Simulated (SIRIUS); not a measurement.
AlCu: equation of state with PBE

AlCu:

```xyz
2
Lattice="0.0000 2.2568 2.2568 2.2568 0.0000 2.2568 2.2568 2.2568 0.0000" Properties=species:S:1:pos:R:3 pbc="T T T"
Al    3.3852    3.3852    3.3852
Cu    0.0000    0.0000    0.0000
```

The cell was built by a generator and needn't be a form met in nature.

```json
{
 "Program": "SIRIUS 7.12.0",
 "Task": "equation of state",
 "Functional": "PBE",
 "Potentials or basis": "all-electron FP-LAPW",
 "Cutoff": "321 eV",
 "Basis": "apw+lo standard",
 "k mesh": "10 × 10 × 10",
 "Occupations": "fermi-dirac, width 0.05 eV",
 "Spin": "no spin polarisation"
}
```

* Equilibrium volume: outside the volumes run

Energy against volume, from the lowest point:
```csv
volume (Å³/atom),energy (meV/atom)
10.804,997.12
11.034,798.98
11.264,615.04
11.494,444.19
11.724,285.28
11.953,137.57
12.183,0.00
```

All runs of the series together: 8 min on 1 thread of Arm Neoverse V2 (shared host).

Caveat: the minimum lies near or beyond the end of the volumes run.
